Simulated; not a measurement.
# Structure relaxation of NbH

The calculation used DFT PBE, scalar-relativistic, plane waves, PAW. Cutoff 420 eV, Γ-centred k mesh, Gaussian smearing, no spin polarisation in the final step.

NbH was placed on the GeS structure type (Pnma, No. 62), with Nb in place of Ge, H in place of S, at a guessed volume.

```
Nb H
1.0
     8.44236    0.00000    0.00000
     0.00000    2.95159    0.00000
     0.00000    0.00000    3.47722
Nb H
4 4
Direct
  0.12100 0.25000 0.10600
  0.87900 0.75000 0.89400
  0.37900 0.75000 0.60600
  0.62100 0.25000 0.39400
  0.85200 0.25000 0.50300
  0.14800 0.75000 0.49700
  0.64800 0.75000 0.00300
  0.35200 0.25000 0.99700
```

Cell and atoms relax at zero pressure; the relaxation can't lower the symmetry of the start. After a coarse first stage the cell is made exact in the group found at 0.06 Å.

The zero of energy is the elements' standard structures at the same level (H₂ as a molecule); no fitted shifts are applied.

**Question.** Which crystal results?

**Answer.** It keeps Pnma (No. 62), but not the shape of the type it started on. Conventional cell: a = 6.878 Å, b = 3.469 Å, c = 3.494 Å. Nb has 4 H at 1.94–1.95 Å; H has 4 Nb at 1.94–1.95 Å and 2 H at 2.41 Å.

```cif
data_structure
_symmetry_space_group_name_H-M 'Pnma'
_symmetry_Int_Tables_number 62
_cell_length_a 6.8784
_cell_length_b 3.4691
_cell_length_c 3.4937
_cell_angle_alpha 90.000
_cell_angle_beta 90.000
_cell_angle_gamma 90.000
_cell_volume 83.37
loop_
_atom_site_label
_atom_site_type_symbol
_atom_site_symmetry_multiplicity
_atom_site_Wyckoff_symbol
_atom_site_fract_x
_atom_site_fract_y
_atom_site_fract_z
_atom_site_occupancy
Nb1 Nb 4 c 0.12554 0.25000 0.23706 1
H1 H 4 c 0.87872 0.25000 0.51148 1
```

**Question.** What are its volume, energy, density and gap?

**Answer.** The volume per atom is 10.42 Å³, the density is 7.48 g/cm³ and the energy over the elements is -0.22 eV/atom. The gap on the 6×12×12 mesh is 0 eV (a metal).

The final run used a 6×12×12 mesh on its 8-atom cell and 0.10 eV smearing. The k mesh leaves about 4 meV/atom of noise in metals. A structure relaxed within its symmetry needn't be a true minimum.

Cost: 4 runs of about 3.6 core-minutes in all, on Intel Xeon Platinum 8375C (Ice Lake) (shared hosts).